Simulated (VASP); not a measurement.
# PbSe: molecular dynamics with the cell free or held by constraints

PbSe, Fm-3m (no. 225), 8 atoms in the cell. PBE, constrained or biased molecular dynamics; PAW potentials Pb, Se (PBE set).

| Held coordinates | Spread of the volume (Å³) | Time (s) |
|---|---|---|
| none | 0.21 | 134 |
| volume held, shape free | 0.00 | 132 |
| angles held, lengths free | 1.11 | 140 |
| lengths in step, angles held | 0.76 | 149 |

Limits: each run has its own random start, so only a spread that vanishes tells of a constraint; the run is only 0.12 ps long, so its averages are rough.

## Input of the first row

INCAR:
```
SYSTEM = PbSe
PREC = Normal ; EDIFF = 1E-5
LREAL = .FALSE. ; ALGO = Normal
NELMIN = 4 ; ISYM = 0
LWAVE = .FALSE. ; LCHARG = .FALSE.
IBRION = 0 ; ISIF = 3
TEBEG = 500 ; POTIM = 2.0
RANDOM_SEED = 954203 0 0 ; ENCUT = 290
ISMEAR = 0 ; SIGMA = 0.05
MDALGO = 3 ; LANGEVIN_GAMMA = 10 10
LANGEVIN_GAMMA_L = 10 ; PMASS = 1000
NSW = 60
```

KPOINTS:
```
k-points
0
Gamma
  3 3 3
```

POSCAR:
```
PbSe
1.0
    6.1213000000      0.0000000000      0.0000000000
    0.0000000000      6.1213000000      0.0000000000
    0.0000000000      0.0000000000      6.1213000000
Pb Se
4 4
Direct
    0.0000000000      0.0000000000      0.0000000000
    0.0000000000      0.5000000000      0.5000000000
    0.5000000000      0.0000000000      0.5000000000
    0.5000000000      0.5000000000      0.0000000000
    0.5000000000      0.0000000000      0.0000000000
    0.5000000000      0.5000000000      0.5000000000
    0.0000000000      0.0000000000      0.5000000000
    0.0000000000      0.5000000000      0.0000000000
```

Commands:
```
cat potpaw_PBE.64/Pb/POTCAR potpaw_PBE.64/Se/POTCAR > POTCAR
mpirun -np 4 vasp_std > vasp.out
```

ICONST of row 4:
```
LA 1 2 0
LA 1 3 0
LA 2 3 0
LR 1 0
LR 2 0
LR 3 0
S 1.0 0.0 0.0 0.0 0.0 0.0 0
S 0.0 1.0 0.0 0.0 0.0 0.0 0
S 0.0 0.0 1.0 0.0 0.0 0.0 0
S 0 0 0 1 -1 0 0
S 0 0 0 1 0 -1 0
```

VASP 6.6.1 took 134 s on 4 cores (Intel Xeon Platinum 8375C @ 2.90GHz (Ice Lake)), a shared host.
